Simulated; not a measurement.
## Two states of LiCuO₂

```
CELL_PARAMETERS angstrom
0.00000 4.99258 0.00000
-1.44124 0.83210 4.79522
1.44124 0.83210 4.79522
ATOMIC_POSITIONS crystal
Li 0.25000 0.25000 0.25000
Li 0.75000 0.75000 0.75000
Cu 0.00000 0.00000 0.00000
Cu 0.50000 0.50000 0.50000
O 0.37040 0.88880 0.88880
O 0.87040 0.38880 0.38880
O 0.12960 0.61120 0.61120
O 0.62960 0.11120 0.11120
```

Single point with r2SCAN. Cutoff 500 eV, PAW datasets, 4×6×6 Γ-centred k mesh, fermi-dirac filling (width 0.1 eV).

State A: Cu3 up, Cu4 up, O5 up, O6 up, O7 up, O8 up (collinear spin). State B: Cu3 up, Cu4 down (collinear spin).

Q: Which state is lower, and how do they differ?

A: State A is lower by 24.0 meV an atom at zero smearing.

```
state  free energy (meV/atom)  largest moment in a small sphere (μB)  net moment (μB/cell)  gap on mesh (eV)  pressure (GPa)  largest force (eV/Å)
    A                     0.0                                   1.02                  3.99              0.78             1.2                  0.44
    B                    23.8                                   1.02                  0.00              0.68             1.0                  0.37
```

Origin: a known structure type with other elements, at an estimated volume, so it need not be a known compound.

Run times: of two timed runs behind this (inputs of 8 atoms), the shorter needed 70 s of wall time and the longer 72 s, on one thread (processor not recorded). The program was a development build.
